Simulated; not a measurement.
# Is this Cd3HgS4 structure a true minimum?

It was reached by relaxing an invented guess, and it needn't be the stable form of this composition.

The calculation used DFT PBE, scalar-relativistic, plane waves, PAW. Plane waves to 420 eV, a k mesh through Γ of 8×8×4 on the computed 8-atom cell and Gaussian smearing (0.02 eV); no spin polarisation.

The cell below (8 atoms, space group P-4m2 (No. 115)) is relaxed within its symmetry.

```yaml
crystal:
  lattice:
    - [4.20595, 0.00000, 0.00000]
    - [0.00000, 4.20595, 0.00000]
    - [0.00000, 0.00000, 11.86280]
  atoms:
    - { symbol: Cd, position: [0.00000, 0.00000, 0.00000] }
    - { symbol: Cd, position: [0.50000, 0.50000, 0.24854] }
    - { symbol: Cd, position: [0.50000, 0.50000, 0.75146] }
    - { symbol: Hg, position: [0.00000, 0.00000, 0.50000] }
    - { symbol: S, position: [0.50000, 0.00000, 0.37243] }
    - { symbol: S, position: [0.00000, 0.50000, 0.62757] }
    - { symbol: S, position: [0.50000, 0.00000, 0.87574] }
    - { symbol: S, position: [0.00000, 0.50000, 0.12426] }
```

For the test it was strained at random (σ = 1.5 % a component), the atoms were moved at random (σ = 0.10 Å), and all was relaxed again on a coarse 4×4×1 mesh (in the run’s order of axes) with 0.10 eV smearing, with no symmetry imposed.

Spin–orbit coupling, which can matter for Hg, is left out.

**Question.** What happens?

**Answer.** It returns, within 1 meV/atom of the unmoved cell on that mesh and with the same symmetry when read at 0.1 Å (C2 at 0.01 Å, so small strains and shifts remain). So it is stable against the distortions that fit this cell and that this random move excites. Modes that don't fit the cell aren't tested.

Wall-clock times with 8 atoms in the input, where recorded: PBE single point, 7.3 s; PBE cell relaxation (2 runs), 80 s to 6 min each. They ran on one thread of AMD EPYC (Zen 3). Launch command: `dft run input.yaml --threads 1 --pin off --max-ram 2560MiB --backend cpu --events-out ev --progress --plain --runs-dir out`. Each time covers all that its run computed. The hosts were shared, and the program was a development build.
